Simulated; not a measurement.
# A decomposition energy, worked out: Ti3Si8Mo

These are results of DFT PBE, scalar-relativistic, plane waves, PAW, not measurements. Settings: cutoff 420 eV, Γ-centred meshes spaced at most about 0.3 Å⁻¹, and about 0.25 Å⁻¹ or finer for metals (2π included), Gaussian smearing. No spin polarisation.

Energies over the elements count from the elements' standard structures at the same level, with no fitted energy shifts.

All energies are static (0 K, no zero-point motion).

A trial structure of Ti3Si8Mo (reached from: Ti/Mo ordered on a cell of Si2Mo; relaxed: space group Cmmm (No. 65), a = 4.553 Å, b = 8.150 Å, c = 9.121 Å) has a formation energy of -0.403 eV/atom. At its composition the lowest mixture among the elements and 14 reference phases computed alike (others may be missing) consists of these:

| phase | source | ΔE_f (eV/atom) |
| --- | --- | --- |
| Si2Mo (I4/mmm) | COD | -0.494 |
| TiSi2 (Cmcm) | Materials Project | -0.566 |

Task: Write the balanced decomposition and find its energy per atom, per formula unit and per mole of formula units.

Result: Balancing Ti, Si and Mo gives Ti3Si8Mo → Si2Mo + 3 TiSi2. The left side holds 12 atoms, and the products take 3/12 (Si2Mo) and 9/12 (TiSi2) of them. The mixture therefore lies at 3/12 × (-0.494) + 9/12 × (-0.566) = -0.548 eV/atom. The reaction energy is -0.548 − (-0.403) = -0.145 eV/atom. Times 12 atoms that is -1.740 eV per Ti3Si8Mo, and times 96.485 it is -168 kJ per mole of Ti3Si8Mo. Decomposition is downhill, so the trial structure is unstable against this mixture.
